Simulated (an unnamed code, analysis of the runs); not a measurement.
# A homologous series of junctions, from (GeH2)2 chain with nitrile ends, between Au (111) faces with adatoms, part 3 of 6

Wanted: G and thermopower along the series, and a fit against length.

unnamed code; DFT PBE, plane waves, PAW; relaxation of a junction, electrodes held but for their tips (the session's first sound run).

So far, conductance of the junction (G₀): step 3 (transmission, 57 atoms, molecule oligogermane 2, nitrile …) 0.00302.

## 5. Relaxation of the scattering region, 60 atoms, molecule oligogermane 3, nitrile ends, units 3

This step: DFT PBE, plane waves, PAW; relaxation of a junction, electrodes held but for their tips (unnamed code).

System of this step: (GeH2)3 chain with nitrile ends, between Au (111) faces with adatoms. The cell holds 60 atoms: 47 Au, 2 N, 2 C, 3 Ge and 6 H. Cell: a = 8.825 Å, b = 8.825 Å, c = 26.571 Å, α = 90.0°, β = 90.0°, γ = 60.0°. Electrodes: Au (111) 3x3 face with an adatom; the apex atoms were set 12.496 Å apart; the free molecule is N#[C][GeH2][GeH2][GeH2][C]#N. Regions: lower lead, 28 atoms (28 Au); bridge, 13 atoms (2 N, 2 C, 3 Ge and 6 H); upper lead, 19 atoms (19 Au). The structure is stacked along c, and the current runs across the ab planes.

The bridge and the electrodes' tips relax, while 45 atoms stay at the lead's spacing, so that the ends still repeat as a lead.

The input, input.yaml:

```yaml
crystal:
  lattice:
    - [8.8246926292, 0.0, 0.0]
    - [4.4123463146, 7.6424079975, 0.0]
    - [0.0, 0.0, 26.5705423876]
  atoms:
    - { symbol: Au, position: [0.833333333, 0.833333333, 0.0] }
    - { symbol: Au, position: [0.833333333, 0.166666667, 0.0] }
    - { symbol: Au, position: [0.833333333, 0.5, 0.0] }
    - { symbol: Au, position: [0.166666667, 0.833333333, 0.0] }
    - { symbol: Au, position: [0.166666667, 0.166666667, 0.0] }
    - { symbol: Au, position: [0.166666667, 0.5, 0.0] }
    - { symbol: Au, position: [0.5, 0.833333333, 0.0] }
    - { symbol: Au, position: [0.5, 0.166666667, 0.0] }
    - { symbol: Au, position: [0.5, 0.5, 0.0] }
    - { symbol: Au, position: [0.944444444, 0.944444444, 0.090392476] }
    - { symbol: Au, position: [0.944444444, 0.277777778, 0.090392476] }
    - { symbol: Au, position: [0.944444444, 0.611111111, 0.090392476] }
    - { symbol: Au, position: [0.277777778, 0.944444444, 0.090392476] }
    - { symbol: Au, position: [0.277777778, 0.277777778, 0.090392476] }
    - { symbol: Au, position: [0.277777778, 0.611111111, 0.090392476] }
    - { symbol: Au, position: [0.611111111, 0.944444444, 0.090392476] }
    - { symbol: Au, position: [0.611111111, 0.277777778, 0.090392476] }
    - { symbol: Au, position: [0.611111111, 0.611111111, 0.090392476] }
    - { symbol: Au, position: [0.055555556, 0.055555556, 0.180784952] }
    - { symbol: Au, position: [0.055555556, 0.388888889, 0.180784952] }
    - { symbol: Au, position: [0.055555556, 0.722222222, 0.180784952] }
    - { symbol: Au, position: [0.388888889, 0.055555556, 0.180784952] }
    - { symbol: Au, position: [0.388888889, 0.388888889, 0.180784952] }
    - { symbol: Au, position: [0.388888889, 0.722222222, 0.180784952] }
    - { symbol: Au, position: [0.722222222, 0.055555556, 0.180784952] }
    - { symbol: Au, position: [0.722222222, 0.388888889, 0.180784952] }
    - { symbol: Au, position: [0.722222222, 0.722222222, 0.180784952] }
    - { symbol: Au, position: [0.5, 0.5, 0.264849955] }
    - { symbol: "N", position: [0.644970979, 0.500000132, 0.332897793] }
    - { symbol: C, position: [0.720703072, 0.500000201, 0.368445634] }
    - { symbol: Ge, position: [0.84456672, 0.500000354, 0.426641839] }
    - { symbol: Ge, position: [0.687410237, 0.500000828, 0.500000004] }
    - { symbol: Ge, position: [0.844566581, 0.500000729, 0.573358158] }
    - { symbol: C, position: [0.720702985, 0.500000437, 0.631554367] }
    - { symbol: "N", position: [0.644970915, 0.500000287, 0.66710221] }
    - { symbol: H, position: [0.862949587, 0.665717627, 0.426809169] }
    - { symbol: H, position: [0.028666579, 0.334282695, 0.426809339] }
    - { symbol: H, position: [0.669136374, 0.334222635, 0.500000011] }
    - { symbol: H, position: [0.503358137, 0.66577893, 0.500000029] }
    - { symbol: H, position: [0.028666636, 0.334283404, 0.573190733] }
    - { symbol: H, position: [0.862949161, 0.665718184, 0.573190806] }
    - { symbol: Au, position: [0.5, 0.5, 0.735150045] }
    - { symbol: Au, position: [0.277777778, 0.277777778, 0.819215048] }
    - { symbol: Au, position: [0.277777778, 0.611111111, 0.819215048] }
    - { symbol: Au, position: [0.277777778, 0.944444444, 0.819215048] }
    - { symbol: Au, position: [0.611111111, 0.277777778, 0.819215048] }
    - { symbol: Au, position: [0.611111111, 0.611111111, 0.819215048] }
    - { symbol: Au, position: [0.611111111, 0.944444444, 0.819215048] }
    - { symbol: Au, position: [0.944444444, 0.277777778, 0.819215048] }
    - { symbol: Au, position: [0.944444444, 0.611111111, 0.819215048] }
    - { symbol: Au, position: [0.944444444, 0.944444444, 0.819215048] }
    - { symbol: Au, position: [0.388888889, 0.388888889, 0.909607524] }
    - { symbol: Au, position: [0.388888889, 0.722222222, 0.909607524] }
    - { symbol: Au, position: [0.388888889, 0.055555556, 0.909607524] }
    - { symbol: Au, position: [0.722222222, 0.388888889, 0.909607524] }
    - { symbol: Au, position: [0.722222222, 0.722222222, 0.909607524] }
    - { symbol: Au, position: [0.722222222, 0.055555556, 0.909607524] }
    - { symbol: Au, position: [0.055555556, 0.388888889, 0.909607524] }
    - { symbol: Au, position: [0.055555556, 0.722222222, 0.909607524] }
    - { symbol: Au, position: [0.055555556, 0.055555556, 0.909607524] }
kpoints:
  mp_grid: { grid: [2, 2, 1] }
scf:
  occupations: { method: fermi_dirac, width: 0.1 }
hamiltonian:
  xc: pbe
relax:
  constraints:
    - { sites: [0, 1, 2, 3, 4, 5, 6, 7, 8, 9, 10, 11, 12, 13, 14, 15, 16, 17, 18, 19, 20, 21, 22, 23, 24, 25, 26, 42, 43, 44, 45, 46, 47, 48, 49, 50, 51, 52, 53, 54, 55, 56, 57, 58, 59] }
  f_tol: 0.05
  max_steps: 35
```

Run with:

```bash
$ dft run input.yaml --threads 16 --pin off --max-ram 61440MiB --backend cuda --events-out ev --progress --plain --runs-dir out --max-vram 78GiB
```

Numbers of over 12 decimals in the logs are rounded to 6 here.

Output:

```text
[...]
SCF 1 converged in 10 iterations: F = -632256.167186 eV  dr2 = 1.83e-5
[...]
SCF 2 converged in 6 iterations: F = -632256.341856 eV  dr2 = 3.28e-5
[...]
SCF 3 converged in 6 iterations: F = -632256.458553 eV  dr2 = 4.08e-6
[...]
SCF 4 converged in 6 iterations: F = -632256.530254 eV  dr2 = 7.61e-6
[...]
SCF 5 converged in 6 iterations: F = -632256.568869 eV  dr2 = 9.79e-6
[...]
- { symbol: H, position: [0.815204, 0.667655, 0.415888] }
    - { symbol: H, position: [-0.018501, 0.335387, 0.415483] }
    - { symbol: H, position: [0.635029, 0.335915, 0.499811] }
    - { symbol: H, position: [0.470944, 0.664085, 0.500189] }
    - { symbol: H, position: [-0.017141, 0.332345, 0.584112] }
    - { symbol: H, position: [0.816887, 0.664613, 0.584517] }
[...]
- { symbol: Au, position: [0.722222, 0.055556, 0.909608] }
    - { symbol: Au, position: [0.055556, 0.388888889, 0.909608] }
    - { symbol: Au, position: [0.055556, 0.722222, 0.909608] }
    - { symbol: Au, position: [0.055556, 0.055556, 0.909608] }
[key lines of the parts left out:]
SCF converged after 6 iterations
```

Wall time 14 s (1 × NVIDIA GB200 with 16 threads of Arm Neoverse V2, shared host); peak memory 1.8 GiB; 39 s of CPU time.

Step by step:

```
step  energy less that of the first step (eV)  largest force component (eV/Å)
   1                                   0.0000                          0.9637
   2                                  -0.1747                          0.7479
   3                                  -0.2914                          0.3642
   4                                  -0.3631                          0.3239
   5                                  -0.4017                          0.1351
   6                                  -0.4094                          0.1089
   7                                  -0.4109                          0.0739
   8                                  -0.4115                          0.0557
   9                                  -0.4116                          0.0269
```

The atoms that moved most (Å):

```
atom      dx      dy      dz  length
 N35  -0.718  -0.020  -0.134   0.731
 N29  -0.718   0.020   0.134   0.731
 C34  -0.566  -0.018  -0.022   0.567
 C30  -0.566   0.018   0.022   0.567
 H41  -0.411  -0.008   0.301   0.510
 H37  -0.411   0.008  -0.301   0.510
 H40  -0.413  -0.015   0.290   0.505
 H36  -0.413   0.015  -0.290   0.505
```

The largest force component on a free atom ends at 0.027 eV/Å, under the limit of 0.05. The apex atoms end 12.62 Å apart, and their nearest bridge atoms lie at 2.09 Å (Au–N) and 2.09 Å (Au–N).

## 6. The open system, 60 atoms, molecule oligogermane 3, nitrile ends, units 3

This step: DFT PBE, plane waves, PAW; transmission of a junction between electrodes (unnamed code).

The transmission is computed for this geometry in the same way.

The input, input.yaml:

```yaml
crystal:
  lattice:
    - [8.8246926292, 0.0, 0.0]
    - [4.4123463146, 7.6424079975, 0.0]
    - [0.0, 0.0, 26.5705423876]
  atoms:
    - { symbol: Au, position: [0.8333333335, 0.833333333, 0.0] }
    - { symbol: Au, position: [0.833333333, 0.166666667, 0.0] }
    - { symbol: Au, position: [0.833333333, 0.5, 0.0] }
    - { symbol: Au, position: [0.166666667, 0.833333333, 0.0] }
    - { symbol: Au, position: [0.1666666665, 0.166666667, 0.0] }
    - { symbol: Au, position: [0.166666667, 0.5, 0.0] }
    - { symbol: Au, position: [0.5, 0.833333333, 0.0] }
    - { symbol: Au, position: [0.5, 0.166666667, 0.0] }
    - { symbol: Au, position: [0.5, 0.5, 0.0] }
    - { symbol: Au, position: [0.9444444445, 0.944444444, 0.090392476] }
    - { symbol: Au, position: [0.944444444, 0.277777778, 0.090392476] }
    - { symbol: Au, position: [0.9444444445, 0.611111111, 0.090392476] }
    - { symbol: Au, position: [0.277777778, 0.944444444, 0.090392476] }
    - { symbol: Au, position: [0.277777778, 0.277777778, 0.090392476] }
    - { symbol: Au, position: [0.277777778, 0.611111111, 0.090392476] }
    - { symbol: Au, position: [0.6111111115, 0.944444444, 0.090392476] }
    - { symbol: Au, position: [0.611111111, 0.277777778, 0.090392476] }
    - { symbol: Au, position: [0.611111111, 0.611111111, 0.090392476] }
    - { symbol: Au, position: [0.0555555555, 0.055555556, 0.180784952] }
    - { symbol: Au, position: [0.0555555555, 0.388888889, 0.180784952] }
    - { symbol: Au, position: [0.055555556, 0.722222222, 0.180784952] }
    - { symbol: Au, position: [0.3888888885, 0.055555556, 0.180784952] }
    - { symbol: Au, position: [0.388888889, 0.388888889, 0.180784952] }
    - { symbol: Au, position: [0.388888889, 0.722222222, 0.180784952] }
    - { symbol: Au, position: [0.722222222, 0.055555556, 0.180784952] }
    - { symbol: Au, position: [0.722222222, 0.388888889, 0.180784952] }
    - { symbol: Au, position: [0.722222222, 0.722222222, 0.180784952] }
    - { symbol: Au, position: [0.4955613697, 0.4979811709, 0.2625920376] }
    - { symbol: "N", position: [0.5622717181, 0.5026696174, 0.3379588097] }
    - { symbol: C, position: [0.6554073985, 0.5023172118, 0.3692839418] }
    - { symbol: Ge, position: [0.8034448924, 0.5013539, 0.4228527257] }
    - { symbol: Ge, position: [0.654117847, 0.5, 0.5] }
    - { symbol: Ge, position: [0.8047987923, 0.4986461, 0.5771472743] }
    - { symbol: C, position: [0.6577246103, 0.4976827882, 0.6307160582] }
    - { symbol: "N", position: [0.5649413355, 0.4973303826, 0.6620411903] }
    - { symbol: H, position: [0.8152037586, 0.6676551627, 0.4158877078] }
    - { symbol: H, position: [-0.0185005654, 0.3353870932, 0.4154833069] }
    - { symbol: H, position: [0.6350288418, 0.3359149238, 0.4998113626] }
    - { symbol: H, position: [0.4709437656, 0.6640850762, 0.5001886374] }
    - { symbol: H, position: [-0.0171410788, 0.3323448373, 0.5841122922] }
    - { symbol: H, position: [0.8168865277, 0.6646129068, 0.5845166931] }
    - { symbol: Au, position: [0.4935425406, 0.5020188291, 0.7374079624] }
    - { symbol: Au, position: [0.277777778, 0.277777778, 0.819215048] }
    - { symbol: Au, position: [0.277777778, 0.611111111, 0.819215048] }
    - { symbol: Au, position: [0.277777778, 0.944444444, 0.819215048] }
    - { symbol: Au, position: [0.611111111, 0.277777778, 0.819215048] }
    - { symbol: Au, position: [0.611111111, 0.611111111, 0.819215048] }
    - { symbol: Au, position: [0.6111111115, 0.944444444, 0.819215048] }
    - { symbol: Au, position: [0.944444444, 0.277777778, 0.819215048] }
    - { symbol: Au, position: [0.9444444445, 0.611111111, 0.819215048] }
    - { symbol: Au, position: [0.9444444445, 0.944444444, 0.819215048] }
    - { symbol: Au, position: [0.388888889, 0.388888889, 0.909607524] }
    - { symbol: Au, position: [0.388888889, 0.722222222, 0.909607524] }
    - { symbol: Au, position: [0.3888888885, 0.055555556, 0.909607524] }
    - { symbol: Au, position: [0.722222222, 0.388888889, 0.909607524] }
    - { symbol: Au, position: [0.722222222, 0.722222222, 0.909607524] }
    - { symbol: Au, position: [0.722222222, 0.055555556, 0.909607524] }
    - { symbol: Au, position: [0.0555555555, 0.388888889, 0.909607524] }
    - { symbol: Au, position: [0.055555556, 0.722222222, 0.909607524] }
    - { symbol: Au, position: [0.0555555555, 0.055555556, 0.909607524] }
kpoints:
  mp_grid: { grid: [4, 4, 1] }
scf:
  occupations: { method: fermi_dirac, width: 0.1 }
hamiltonian:
  xc: pbe
output:
  transmission: { leads: [[51, 8]], e_range: [-0.7, 0.7], de: 0.035, kmesh: [4, 4] }
  dos: { projected: true, e_range: [-5, 4] }
  write_potential: true
  write_density: true
  volumetric_format: npy
```

Output:

```text
[...]
Crystal: 60 atoms, lattice volume = 1791.968 Å³
Basis set: ecut = 420 eV, 35039 PW (Γ)
Bands: 576, of which v1, the nominal top of the filled ones, is band 480 counted from 1 (479 counted from 0)
Symmetry: 2 space group operations
[...]
k-points: 7 of 16 (time reversal used)
[...]
transmission: 78 of 390 steps passed
[...]
SCF converged after 13 iterations
[...]
--- Transmission ---
  basis      : 595 plane waves across, 39 finite elements along
  points     : 10, standing for a mesh of 4 x 4
  on the GPU : 10 of these points
[...]
filled         : 46.5 meV under the level at which it is neutral
    channels       : 7.687500e0 a spin
[...]
junction   : crystal 0 to crystal 0, 0.50 to 24.67 Å
    transmission   : 2.793278e-3 a spin
[...]
resistance     : 2.9105e0 Ω µm² beyond half of each lead's own
```

Run time: 3.9 min. Hardware: 1 × NVIDIA GB200 with 16 threads; peak memory 15 GiB; 30 min of CPU time.

Table of transmission, one spin by energy, zero at the Fermi level:

```
energy (eV)  transmission, one spin
     -0.700                  2.3e-4
     -0.665                  2.5e-4
     -0.595                  3.1e-4
     -0.560                  3.4e-4
     -0.490                  4.2e-4
     -0.455                  4.6e-4
     -0.420                  4.9e-4
     -0.350                  6.2e-4
     -0.315                  6.6e-4
     -0.280                  8.2e-4
     -0.210                 0.00111
     -0.175                 0.00149
     -0.105                 0.00175
     -0.070                 0.00222
     -0.035                 0.00242
      0.000                 0.00279
      0.035                 0.00323
      0.070                 0.00412
      0.105                 0.00522
      0.175                 0.00811
      0.210                  0.0106
      0.280                  0.0159
      0.315                  0.0184
      0.350                  0.0243
      0.420                  0.0543
      0.455                  0.0894
      0.490                   0.161
      0.560                   0.647
      0.595                   0.978
      0.665                   0.359
      0.700                   0.228
```

The conductance is 0.00299 G₀. The conductance is 0.99 times that of the last run that gave one. The lead's Hamiltonian steps by 40.5 meV, which the program calls too much for a lead. The largest term of the program's error estimate is 71 %, from band edges of the leads and from resonances.

## 7. Landauer integrals, 60 atoms

This step: Landauer integrals over the computed T(E), interpolated linearly between its energies (analysis of the runs above).

T(E) held rigid; rough near sharp steps of T(E). Conductance at 300 K against shift of the leads' level:

```
shift of the leads' level (eV)  conductance at 300 K (G₀)
                        -0.350                     6.3e-4
                        -0.300                     7.6e-4
                        -0.250                     9.7e-4
                        -0.200                    0.00124
                        -0.150                    0.00154
                        -0.100                    0.00190
                        -0.050                    0.00236
                         0.000                    0.00293
                         0.050                    0.00385
                         0.100                    0.00527
                         0.150                    0.00737
                         0.200                     0.0106
                         0.250                     0.0146
                         0.300                     0.0197
                         0.350                     0.0305
```

The thermopower is -37.0 μV/K. The Lorenz ratio is 1.10, where the Wiedemann-Franz law gives 1. These values rest on a semilocal level alignment and on the mesh across the current. Moving the level by up to 0.1 eV either way gives -49 to -32 μV/K.

[end of part 3 of 6]

[Logs are printed without paths, hosts, clocks, repeated set-up lines and the standing remarks that a program may print on its own settings, such as how far it seeks lower states.]

[Hosts, paths, dates, database ids (printed as entryN), source tags and the programs' standing remarks are cut or masked in the printed files.]
